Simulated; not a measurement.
Steps from a short run of molecular dynamics on a 2×2×1 supercell (16 atoms) of BiB2Sb (ordering on zincblende), relaxed with r2SCAN; forces from PBEsol in a plane-wave code, 2×2×2 mesh, Fermi-Dirac smearing of 0.039 eV, a Langevin thermostat at fixed volume, set at 450 K. Classical nuclei, no spin polarisation; a few dozen steps show the first response, not equilibrium. The structure comes from a prototype and may be hypothetical.

Cell vectors in Å:
```
7.5864 0.0000 0.0000
0.0000 7.5864 0.0000
0.0000 0.0000 5.3646
```

Problem. At 42 fs the positions in Å are
```
Sb   0.005   0.114  -0.074
B    0.168   1.907   4.028
Bi   1.873   1.892   2.654
B    1.985   0.055   1.209
Sb   0.050   3.929  -0.036
B   -0.113   5.815   4.128
Bi   1.756   5.721   2.684
B    1.938   3.787   1.241
Sb   3.842   0.049  -0.040
B    3.762   1.969   4.079
Bi   5.729   1.793   2.690
B    5.760  -0.034   1.206
Sb   3.836   3.784   0.007
B    3.691   5.745   4.093
Bi   5.693   5.661   2.626
B    5.783   3.696   1.249
```
What are the forces, and how far does the free energy (smearing included) lie above that of step 0, with the atoms on their sites?

Solution. 42.4 meV an atom; forces in eV/Å:
```
Sb   0.834  -0.393   0.929
B   -1.970   1.071   0.595
Bi   1.426   0.259  -0.947
B   -0.854  -0.466   0.321
Sb   0.056  -1.347  -0.053
B    0.352  -0.255  -0.592
Bi   1.013   0.067  -0.371
B   -0.287   0.350   0.400
Sb  -0.022  -0.138   0.005
B    0.367  -0.546  -0.336
Bi   0.040   0.744  -0.001
B   -0.364   0.152   0.196
Sb   0.070   0.821  -0.071
B    0.528  -0.421  -0.394
Bi  -0.909  -0.158   0.171
B   -0.280   0.258   0.149
```

Problem. At 78 fs the positions in Å are
```
Sb  -0.003   0.186  -0.086
B   -0.163   2.126   4.119
Bi   1.872   1.904   2.641
B    1.759   0.015   1.181
Sb   0.039   3.953  -0.008
B   -0.083   5.862   4.062
Bi   1.719   5.774   2.658
B    1.927   3.854   1.401
Sb   3.816   0.080  -0.025
B    3.784   1.869   3.988
Bi   5.746   1.736   2.698
B    5.741  -0.011   1.213
Sb   3.806   3.846  -0.050
B    3.869   5.736   4.046
Bi   5.665   5.665   2.606
B    5.707   3.772   1.214
```
What are the forces, and how far does the free energy (smearing included) lie above that of step 0, with the atoms on their sites?

Solution. 64.1 meV an atom; forces in eV/Å:
```
Sb  -0.761  -0.395  -0.020
B    1.831  -0.700  -0.197
Bi  -0.562   0.022   0.395
B    1.426   0.292   0.335
Sb  -0.290   0.102   0.442
B   -0.150  -0.288   0.119
Bi   1.819   0.074   0.323
B   -0.063  -0.050  -1.460
Sb  -0.556  -0.792   0.106
B    0.009   0.644   0.472
Bi  -1.162   1.834  -0.962
B   -0.212  -0.266  -0.023
Sb  -0.168  -0.425   0.135
B   -1.270   0.454   0.049
Bi   0.035  -0.046  -0.058
B    0.074  -0.460   0.345
```

Cost: the PBEsol dynamics run behind this (16 atoms in its input) needed 2.6 min (wall time) on 4 threads (processor not recorded). Command: `dft run input.yaml --threads 4 --pin off --max-ram 3686MiB --backend cpu --events-out ev --progress --plain --runs-dir out`. The program was a development build.
